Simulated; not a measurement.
Sn2S3 at a changed volume: 33S NMR of the central transition

Cell: a structure deposited in the COD, relaxed with PBE at fixed cell and then changed (volume scaled by 0.94, ions relaxed).

```cif
data_Sn2S3
_symmetry_space_group_name_H-M 'Pnma'
_symmetry_Int_Tables_number 62
_cell_length_a 8.6831
_cell_length_b 3.6705
_cell_length_c 13.7338
_cell_angle_alpha 90.000
_cell_angle_beta 90.000
_cell_angle_gamma 90.000
loop_
_atom_site_label
_atom_site_type_symbol
_atom_site_symmetry_multiplicity
_atom_site_Wyckoff_symbol
_atom_site_fract_x
_atom_site_fract_y
_atom_site_fract_z
Sn1 Sn 4 c 0.1688 0.2500 0.9454
Sn5 Sn 4 c 0.5021 0.7500 0.8276
S9 S 4 c 0.2928 0.2500 0.7809
S13 S 4 c 0.9788 0.7500 0.8898
S17 S 4 c 0.3467 0.7500 0.0073
```

One atom of each set is listed.

Level of theory: DFT, PBE, plane waves and PAW, scalar-relativistic, 420 eV cutoff, Γ-centred 4×9×3 k-points, Fermi–Dirac smearing 0.02 eV.

33S has I = 3/2 and Q = -69.40 mb (Pyykkö 2018); at 14.1 T its Larmor frequency is ν₀ = 46.1 MHz. Only the quadrupole interaction is simulated: positions count from each site's isotropic chemical shift, and shift anisotropy, dipolar and J coupling are left out.

The S sites: S9 (4 atoms; 3 Sn at 2.50–2.66 Å); S13 (4 atoms; 4 Sn at 2.58–2.99 Å); S17 (4 atoms; 5 Sn at 2.54–3.20 Å).

Fitted components of the simulated spectrum:

```
component  |C_Q| (MHz)     η
        A         4.72  0.17
        B         8.26  0.36
        C         9.91  0.71
```

Q: Which site most likely gives which component?

A: By the calculation, A is S13, B is S9, C is S17. Like point charges on the first shell alone (each adding as 1/d³) would give another order (S9 < S13 < S17): the covalent part of each bond and the atoms beyond the first shell count as well.

Without spin–orbit coupling (the program notes it for Sn) the gradients can shift by some per cent, and by up to a factor of two, as the program warns. With a gap of 0.3 eV on this mesh, the gradients can still move by some per cent as the k-mesh gets denser. At this changed cell the PBE pressure is 5 GPa.

Time and hardware: the run behind this (20 atoms in its input) took 2.7 min of wall time on 4 threads of Arm Neoverse V1, with a peak memory of 2.1 GiB. Launch command: `dft run input.yaml --threads 4 --pin off --max-ram 8192MiB --backend cpu --events-out ev --progress --plain --runs-dir out`. The host was shared, and the program was a development build.
